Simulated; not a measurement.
# Structures of H3Rh: which is lowest?

Plane-wave DFT with scalar-relativistic PAW potentials, cutoff 420 eV, Γ-centred meshes chosen by cell and gap, Gaussian smearing with energies taken to zero width. Every cell was relaxed (cell and atoms) in a run of its own, within the symmetry of its start. Functional: PBE.

Relaxed structures (starts from databases or built by putting these elements on another compound's sites):
A. I4/mmm, 4 atoms in the computed cell, a = 2.806 Å, c = 5.853 Å; sites (symmetry × multiplicity) H -4m2 × 4 + 4/mmm × 2, Rh 4/mmm × 2; start: built
B. P6_3/mmc, 8 atoms in the computed cell, a = 3.138 Å, c = 5.682 Å; sites (symmetry × multiplicity) H -6m2 × 2 + 3m. × 4, Rh -6m2 × 2; start: built
C. Fm-3m, 4 atoms in the computed cell, a = 4.520 Å; sites (symmetry × multiplicity) H -43m × 8 + m-3m × 4, Rh m-3m × 4; start: built

**Question.** Rank them by energy. Could pressure change the order?

**Answer.**
```csv
structure,group,E − E(lowest) (meV/atom),V (Å³/atom),gap on mesh (eV)
B,P6_3/mmc,0.0,6.06,0.00
A,I4/mmm,124,5.76,0.00
C,Fm-3m,244,5.77,0.00
```

B is lowest, 124 meV/atom under A. A is denser by 0.30 Å³/atom, so pressure favours it: ΔE/ΔV, with ΔE in eV and 1 eV/Å³ = 160.2 GPa, gives about 67 GPa for equal enthalpy if both cells were rigid; at such pressures compression changes ΔV much, so this is a scale only. Other structures may lie lower than all of these, and vibrations aren't counted.

Time and hardware: 3 timed runs behind this (PBE cell relaxation; inputs of 4 to 8 atoms) took 16 to 69 s of wall time each, on one thread of Arm Neoverse V1. Launch command: `dft run input.yaml --threads 1 --pin off --max-ram 2560MiB --backend cpu --events-out ev --progress --plain --runs-dir out`. The hosts were shared, so the times are rough. The program was a development build.
